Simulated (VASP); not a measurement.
# Mn3B4 (P6_3/mmc) in VASP: band structure with PBE

Aim: the band structure of Mn3B4 with PBE.

Program: VASP 6.6.1. These are calculated values, not measurements. Logs are shortened: lines on timing, memory, paths and dates and some standing lists are left out, and cuts for length are marked.

### Step 1. The structure

The structure is hexagonal, space group P6_3/mmc (No. 194). Conventional cell: a = 2.967 Å, b = 2.967 Å, c = 15.231 Å, α = 90.00°, β = 90.00°, γ = 120.00°. Mn (site symmetry -6m2) has 12 B at 2.27 to 2.28 Å as nearest neighbours. Mn (site symmetry 3m) is surrounded by 6 B at 2.14 Å. Around B (site symmetry 3m) lie 3 B at 1.71 Å. Around B (site symmetry 3m) lie 3 B at 1.71 Å.

The cell was built by a generator and needn't be a form met in nature.

### Step 2. Band structure, PBE, collinear spin, ferromagnetic start

POSCAR

```
Mn3B4
1.0
    2.9674400000      0.0000000000      0.0000000000
   -1.4837200000      2.5698800000      0.0000000000
    0.0000000000      0.0000000000     15.2313100000
Mn B
6 8
Direct
    0.3333330000      0.6666650000      0.2500000000
    0.3333330000      0.6666650000      0.0678120000
    0.3333330000      0.6666650000      0.4321870000
    0.6666670000      0.3333350000      0.5678120000
    0.6666670000      0.3333350000      0.7500000000
    0.6666670000      0.3333350000      0.9321880000
    0.0000000000      0.0000000000      0.3480840000
    0.6666670000      0.3333350000      0.3484040000
    0.0000000000      0.0000000000      0.1519170000
    0.6666670000      0.3333350000      0.1515960000
    0.0000000000      0.0000000000      0.6519160000
    0.3333330000      0.6666650000      0.6515950000
    0.0000000000      0.0000000000      0.8480830000
    0.3333330000      0.6666650000      0.8484040000
```

INCAR.step1

```
  PREC = Accurate
  ENCUT = 520
  EDIFF = 1E-6
  ISMEAR = 0
  SIGMA = 0.1
  LREAL = False
  LASPH = True
  NELM = 120
  ALGO = Fast
  ISIF = 2
  LWAVE = False
  LCHARG = True
  ISPIN = 2
  MAGMOM = 1.85 1.53 1.53 1.53 1.85 1.53 -0.05 -0.06 -0.05 -0.06 -0.05 -0.06 -0.05 -0.06
  LORBIT = 11
  LMAXMIX = 4
  GGA = PE
  NBANDS = 68
  KPAR = 8
```

KPOINTS.step1

```
Automatic mesh
0
Gamma
  12 12 2
```

INCAR.step2

```
  PREC = Accurate
  ENCUT = 520
  EDIFF = 1E-6
  ISMEAR = 0
  SIGMA = 0.05
  LREAL = False
  LASPH = True
  NELM = 120
  ALGO = Fast
  ISIF = 2
  LWAVE = False
  LCHARG = False
  ISPIN = 2
  MAGMOM = 1.85 1.53 1.53 1.53 1.85 1.53 -0.05 -0.06 -0.05 -0.06 -0.05 -0.06 -0.05 -0.06
  LORBIT = 11
  LMAXMIX = 4
  GGA = PE
  NBANDS = 68
  KPAR = 8
  ICHARG = 11
```

KPOINTS.step2

```
path GMKGALHA,LM,KH
20
line-mode
reciprocal
 0.0000000000  0.0000000000  0.0000000000  G
 0.5000000000  0.0000000000  0.0000000000  M

 0.5000000000  0.0000000000  0.0000000000  M
 0.3333333333  0.3333333333  0.0000000000  K

 0.3333333333  0.3333333333  0.0000000000  K
 0.0000000000  0.0000000000  0.0000000000  G

 0.0000000000  0.0000000000  0.0000000000  G
 0.0000000000  0.0000000000  0.5000000000  A

 0.0000000000  0.0000000000  0.5000000000  A
 0.5000000000  0.0000000000  0.5000000000  L

 0.5000000000  0.0000000000  0.5000000000  L
 0.3333333333  0.3333333333  0.5000000000  H

 0.3333333333  0.3333333333  0.5000000000  H
 0.0000000000  0.0000000000  0.5000000000  A

 0.5000000000  0.0000000000  0.5000000000  L
 0.5000000000  0.0000000000  0.0000000000  M

 0.3333333333  0.3333333333  0.0000000000  K
 0.3333333333  0.3333333333  0.5000000000  H
```

Potentials or basis: VASP PAW PBE potentials, release 64 (Mn_pv, B).

Launch:

```sh
cat potpaw_PBE.64/Mn_pv/POTCAR potpaw_PBE.64/B/POTCAR > POTCAR
cp INCAR.step1 INCAR
cp KPOINTS.step1 KPOINTS
mpirun -np 8 vasp_std > vasp.out
cp INCAR.step2 INCAR
cp KPOINTS.step2 KPOINTS
mpirun -np 8 vasp_std > vasp.out
```

OUTCAR:

```text
PREC = Accurate
   ENCUT = 520
   EDIFF = 1E-6
   ISMEAR = 0
   LREAL = False
   LASPH = True
   NELM = 120
   ISIF = 2
   ISPIN = 2
   LORBIT = 11
   GGA = PE
   ICHARG = 11

 ion  position               nearest neighbor table
   1  0.333  0.667  0.250-   9 2.27   9 2.27   9 2.27   7 2.27   7 2.27   7 2.27   8 2.28  10 2.28
                             8 2.28  10 2.28   8 2.28  10 2.28   3 2.77   2 2.77
   2  0.333  0.667  0.068-  10 2.14  10 2.14  10 2.14   9 2.14   9 2.14   9 2.14   6 2.68   6 2.68
                             6 2.68   1 2.77
   3  0.333  0.667  0.432-   8 2.14   8 2.14   8 2.14   7 2.14   7 2.14   7 2.14   4 2.68   4 2.68
                             4 2.68   1 2.77
   4  0.667  0.333  0.568-  12 2.14  12 2.14  12 2.14  11 2.14  11 2.14  11 2.14   3 2.68   3 2.68
                             3 2.68   5 2.77
   5  0.667  0.333  0.750-  13 2.27  13 2.27  13 2.27  11 2.27  11 2.27  11 2.27  14 2.28  14 2.28
                            12 2.28  14 2.28  12 2.28  12 2.28   4 2.77   6 2.77
   6  0.667  0.333  0.932-  14 2.14  14 2.14  14 2.14  13 2.14  13 2.14  13 2.14   2 2.68   2 2.68
                             2 2.68   5 2.77
   7  0.000  0.000  0.348-   8 1.71   8 1.71   8 1.71   3 2.14   3 2.14   3 2.14   1 2.27   1 2.27
                             1 2.27
   8  0.667  0.333  0.348-   7 1.71   7 1.71   7 1.71   3 2.14   3 2.14   3 2.14   1 2.28   1 2.28
                             1 2.28
   9  0.000  0.000  0.152-  10 1.71  10 1.71  10 1.71   2 2.14   2 2.14   2 2.14   1 2.27   1 2.27
                             1 2.27
  10  0.667  0.333  0.152-   9 1.71   9 1.71   9 1.71   2 2.14   2 2.14   2 2.14   1 2.28   1 2.28
                             1 2.28
  11  0.000  0.000  0.652-  12 1.71  12 1.71  12 1.71   4 2.14   4 2.14   4 2.14   5 2.27   5 2.27
                             5 2.27
  12  0.333  0.667  0.652-  11 1.71  11 1.71  11 1.71   4 2.14   4 2.14   4 2.14   5 2.28   5 2.28
                             5 2.28
  13  0.000  0.000  0.848-  14 1.71  14 1.71  14 1.71   6 2.14   6 2.14   6 2.14   5 2.27   5 2.27
                             5 2.27
  14  0.333  0.667  0.848-  13 1.71  13 1.71  13 1.71   6 2.14   6 2.14   6 2.14   5 2.28   5 2.28
                             5 2.28

  LATTYP: Found a hexagonal cell.
 ALAT       =     2.9674400000
 C/A-ratio  =     5.1328114469

  Lattice vectors:

 A1 = (   2.9674400000,   0.0000000000,   0.0000000000)
 A2 = (  -1.4837200000,   2.5698800000,   0.0000000000)
 A3 = (   0.0000000000,   0.0000000000,  15.2313100000)

Analysis of symmetry for initial positions (statically):
=====================================================================
 Subroutine PRICEL returns:
[... 1807 lines left out ...]
      2     -37.7641      1.00000
      3     -37.6923      1.00000
      4     -37.6540      1.00000
      5     -37.5548      1.00000
      6     -37.5548      1.00000
[... 1573 lines left out ...]
     62      12.4972      0.00000
     63      13.3364      0.00000

 [... further k-points ...]

 [bands above 63 left out]

------------------------ aborting loop because EDIFF is reached ----------------------------------------

  FORCE on cell =-STRESS in cart. coord.  units (eV):
  Direction    XX          YY          ZZ          XY          YZ          ZX
  --------------------------------------------------------------------------------------
  -------------------------------------------------------------------------------------
  Total       21.4514859     21.4515122      8.6469264      0.0000000      0.0000000      0.0000000
  in kB      295.8938330    295.8941959    119.2724935      0.0000000      0.0000000      0.0000000
  external PRESSURE =     237.0201741 kB  Pullay stress =       0.0000000 kB

 VOLUME and BASIS-vectors are now :
 -----------------------------------------------------------------------------
  energy-cutoff  :      520.00
  volume of cell :      116.15
      direct lattice vectors                 reciprocal lattice vectors
     2.967440000  0.000000000  0.000000000     0.336990807  0.194561614  0.000000000
    -1.483720000  2.569880000  0.000000000     0.000000000  0.389123228  0.000000000
     0.000000000  0.000000000 15.231310000     0.000000000  0.000000000  0.065654235

 POSITION                                       TOTAL-FORCE (eV/Angst)
 -----------------------------------------------------------------------------------
      0.00000      1.71325      3.80783         0.000000     -0.000000     -0.000000
      0.00000      1.71325      1.03287         0.000000      0.000000      0.910393
      0.00000      1.71325      6.58277         0.000000     -0.000000     -0.910393
      1.48372      0.85663      8.64852        -0.000000      0.000000      0.910393
      1.48372      0.85663     11.42348         0.000000      0.000000     -0.000000
      1.48372      0.85663     14.19844        -0.000000     -0.000000     -0.910393
      0.00000      0.00000      5.30178        -0.000000     -0.000000      0.154020
      1.48372      0.85663      5.30665         0.000000      0.000000      0.253190
      0.00000      0.00000      2.31389        -0.000000     -0.000000     -0.154020
      1.48372      0.85663      2.30901        -0.000000      0.000000     -0.253190
      0.00000      0.00000      9.92953        -0.000000     -0.000000     -0.154020
      0.00000      1.71325      9.92465         0.000000     -0.000000     -0.253190
      0.00000      0.00000     12.91742        -0.000000     -0.000000      0.154020
      0.00000      1.71325     12.92230        -0.000000     -0.000000      0.253190
 -----------------------------------------------------------------------------------
    total drift:                               -0.001028     -0.001847      0.009186

  FREE ENERGIE OF THE ION-ELECTRON SYSTEM (eV)
  ---------------------------------------------------
  free  energy   TOTEN  =      -108.9024123976 eV

  energy  without entropy=     -108.8927515648  energy(sigma->0) =     -108.89758198

 total charge

# of ion       s       p       d       tot
------------------------------------------
    1        0.282   6.350   5.389  12.022
    2        0.316   6.348   5.264  11.928
    3        0.316   6.348   5.264  11.928
    4        0.316   6.348   5.264  11.928
    5        0.282   6.350   5.389  12.022
    6        0.316   6.348   5.264  11.928
    7        0.690   1.345   0.000   2.035
    8        0.688   1.345   0.000   2.034
    9        0.690   1.345   0.000   2.035
   10        0.688   1.345   0.000   2.034
   11        0.690   1.345   0.000   2.035
   12        0.688   1.345   0.000   2.034
   13        0.690   1.345   0.000   2.035
   14        0.688   1.345   0.000   2.034
--------------------------------------------------
tot          7.342  48.857  31.833  88.032

 magnetization (x)

# of ion       s       p       d       tot
------------------------------------------
    1        0.008   0.010   1.848   1.866
    2        0.002  -0.013   1.525   1.515
    3        0.002  -0.013   1.525   1.515
    4        0.002  -0.013   1.525   1.515
    5        0.008   0.010   1.848   1.866
    6        0.002  -0.013   1.525   1.515
    7       -0.010  -0.052   0.000  -0.062
    8       -0.009  -0.055   0.000  -0.065
    9       -0.010  -0.052   0.000  -0.062
   10       -0.009  -0.055   0.000  -0.065
   11       -0.010  -0.052   0.000  -0.062
   12       -0.009  -0.055   0.000  -0.065
   13       -0.010  -0.052   0.000  -0.062
   14       -0.009  -0.055   0.000  -0.065
--------------------------------------------------
tot         -0.049  -0.461   9.796   9.286
```

OUTCAR.step1:

```text
PREC = Accurate
   ENCUT = 520
   EDIFF = 1E-6
   ISMEAR = 0
   LREAL = False
   LASPH = True
   NELM = 120
[... 3514 lines left out ...]

# of ion       s       p       d       tot
------------------------------------------
    1        0.008   0.010   1.835   1.854
    2        0.004  -0.005   1.530   1.528
    3        0.004  -0.005   1.530   1.528
    4        0.004  -0.005   1.530   1.528
    5        0.008   0.010   1.835   1.854
    6        0.004  -0.005   1.530   1.528
    7       -0.012  -0.040   0.000  -0.052
    8       -0.012  -0.044   0.000  -0.056
    9       -0.012  -0.040   0.000  -0.052
   10       -0.012  -0.044   0.000  -0.056
   11       -0.012  -0.040   0.000  -0.052
   12       -0.012  -0.044   0.000  -0.056
   13       -0.012  -0.040   0.000  -0.052
   14       -0.012  -0.044   0.000  -0.056
--------------------------------------------------
tot         -0.062  -0.341   9.791   9.389
```

Run time: 5.3 min. Hardware: 8 MPI ranks of AMD EPYC 9R45 (Zen 5), shared host; peak memory 1.6 GiB.

What came out:

| Item | Value |
| --- | --- |
| Band gap along the path | none (metal or under the smearing width) |
| Net moment | 9.26 μB per cell |

Levels at the corners of the path, in eV from the Fermi level:
Spin up:
```
point  band 53  band 54  band 55  band 56  band 57  band 58  band 59  band 60
    Γ    -0.66    -0.53    -0.53    -0.46     0.23     0.62     1.00     1.00
    M    -0.38    -0.37    -0.17    -0.06     0.01     0.42     0.46     1.07
    M    -0.38    -0.37    -0.17    -0.06     0.01     0.42     0.46     1.07
    K    -0.46    -0.12    -0.12     0.27     0.60     0.95     0.95     1.66
    K    -0.46    -0.12    -0.12     0.27     0.60     0.95     0.95     1.66
    Γ    -0.66    -0.53    -0.53    -0.46     0.23     0.62     1.00     1.00
    Γ    -0.66    -0.53    -0.53    -0.46     0.23     0.62     1.00     1.00
    A    -0.65    -0.65    -0.52    -0.52     0.39     0.39     1.03     1.03
    A    -0.65    -0.65    -0.52    -0.52     0.39     0.39     1.03     1.03
    L    -0.38    -0.38    -0.02    -0.02     0.35     0.35     0.44     0.44
    L    -0.38    -0.38    -0.02    -0.02     0.35     0.35     0.44     0.44
    H    -0.15    -0.15    -0.13    -0.13     0.95     0.95     1.05     1.05
    H    -0.15    -0.15    -0.13    -0.13     0.95     0.95     1.05     1.05
    A    -0.65    -0.65    -0.52    -0.52     0.39     0.39     1.03     1.03
    L    -0.38    -0.38    -0.02    -0.02     0.35     0.35     0.44     0.44
    M    -0.38    -0.37    -0.17    -0.06     0.01     0.42     0.46     1.07
    K    -0.46    -0.12    -0.12     0.27     0.60     0.95     0.95     1.66
    H    -0.15    -0.15    -0.13    -0.13     0.95     0.95     1.05     1.05
```
Spin down:
| point | band 42 | band 43 | band 44 | band 45 | band 46 | band 47 | band 48 | band 49 | band 50 | band 51 |
| --- | --- | --- | --- | --- | --- | --- | --- | --- | --- | --- |
| Γ | -0.90 | -0.59 | -0.59 | -0.57 | -0.56 | -0.22 | -0.22 | -0.12 | -0.12 | 0.24 |
| M | -1.79 | -0.43 | -0.37 | -0.22 | 0.41 | 0.56 | 1.05 | 1.07 | 1.17 | 1.27 |
| M | -1.79 | -0.43 | -0.37 | -0.22 | 0.41 | 0.56 | 1.05 | 1.07 | 1.17 | 1.27 |
| K | -1.43 | -1.14 | -1.14 | 0.16 | 0.53 | 0.68 | 0.69 | 1.01 | 1.22 | 1.22 |
| K | -1.43 | -1.14 | -1.14 | 0.16 | 0.53 | 0.68 | 0.69 | 1.01 | 1.22 | 1.22 |
| Γ | -0.90 | -0.59 | -0.59 | -0.57 | -0.56 | -0.22 | -0.22 | -0.12 | -0.12 | 0.24 |
| Γ | -0.90 | -0.59 | -0.59 | -0.57 | -0.56 | -0.22 | -0.22 | -0.12 | -0.12 | 0.24 |
| A | -0.58 | -0.57 | -0.57 | -0.57 | -0.57 | -0.41 | -0.41 | -0.41 | -0.41 | 0.55 |
| A | -0.58 | -0.57 | -0.57 | -0.57 | -0.57 | -0.41 | -0.41 | -0.41 | -0.41 | 0.55 |
| L | -1.80 | -0.41 | -0.40 | -0.03 | -0.03 | 1.05 | 1.05 | 1.14 | 1.14 | 1.31 |
| L | -1.80 | -0.41 | -0.40 | -0.03 | -0.03 | 1.05 | 1.05 | 1.14 | 1.14 | 1.31 |
| H | -1.42 | -1.15 | -1.15 | 0.31 | 0.31 | 0.69 | 0.69 | 1.12 | 1.12 | 1.32 |
| H | -1.42 | -1.15 | -1.15 | 0.31 | 0.31 | 0.69 | 0.69 | 1.12 | 1.12 | 1.32 |
| A | -0.58 | -0.57 | -0.57 | -0.57 | -0.57 | -0.41 | -0.41 | -0.41 | -0.41 | 0.55 |
| L | -1.80 | -0.41 | -0.40 | -0.03 | -0.03 | 1.05 | 1.05 | 1.14 | 1.14 | 1.31 |
| M | -1.79 | -0.43 | -0.37 | -0.22 | 0.41 | 0.56 | 1.05 | 1.07 | 1.17 | 1.27 |
| K | -1.43 | -1.14 | -1.14 | 0.16 | 0.53 | 0.68 | 0.69 | 1.01 | 1.22 | 1.22 |
| H | -1.42 | -1.15 | -1.15 | 0.31 | 0.31 | 0.69 | 0.69 | 1.12 | 1.12 | 1.32 |

Caveat: the log is that of the step along the path at fixed density, whose energy, stress, charges and moments have no meaning.
